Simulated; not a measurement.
Computed with DFT PBE, scalar-relativistic, plane waves, PAW. All cells share a 420 eV cutoff and Γ-centred k meshes spaced at most about 0.3 Å⁻¹ (about 0.25 or finer for metals, 2π included). No spin polarisation.

These are static total energies at zero pressure.

Question: Order these relaxed structures of InGaPb3 by energy, lowest first, with the energy over the lowest of them.
A.

```
In Ga Pb
1.0
     4.81556    2.78026    2.10155
    -4.81556    2.78026    2.10155
     0.00000   -5.56053    2.10155
In Ga Pb
1 1 3
Cartesian
  0.0000 0.0000 3.9740
  0.0000 0.0000 0.3782
  -2.6999 1.5588 3.9335
  0.0000 -3.1176 3.9335
  2.6999 1.5588 3.9335
```

B.

```
In Ga Pb
1.0
     5.83909    0.00000    0.00000
     0.00000    5.83909    0.00000
     0.00000    0.00000    5.83909
In Ga Pb
1 1 3
Direct
  0.50000 0.50000 0.50000
  0.00000 0.00000 0.00000
  0.00000 0.50000 0.50000
  0.50000 0.00000 0.50000
  0.50000 0.50000 0.00000
```

C.

```
In Ga Pb
1.0
     5.57993    0.00000    0.00000
     0.00000    5.57993    0.00000
     0.00000    0.00000    5.57993
In Ga Pb
1 1 3
Direct
  0.50000 0.50000 0.50000
  0.00000 0.00000 0.00000
  0.00000 0.00000 0.50000
  0.50000 0.00000 0.00000
  0.00000 0.50000 0.00000
```

Answer: A (0 meV/atom), C (106 meV/atom), B (340 meV/atom). Forms: A R3m; C antiperovskite type, Pm-3m; B antiperovskite type, Pm-3m. Counting all near atoms (those within 1.25 times the shortest distance at each site; a plus sign parts nearer from farther groups): A has In 1+6, Ga 4, Pb 7; C has In 12+8, Ga 6, Pb 2; B has In 6, Ga 12+8, Pb 2. All come from invented guesses. Even the lowest of the cells shown lies +0.23 eV/atom against the elements.

These runs have no spin–orbit coupling, which can matter for Pb. Cells relaxed within their symmetry can be saddle points. Some types were kept out of the candidates beforehand, so the set may lack a known form.
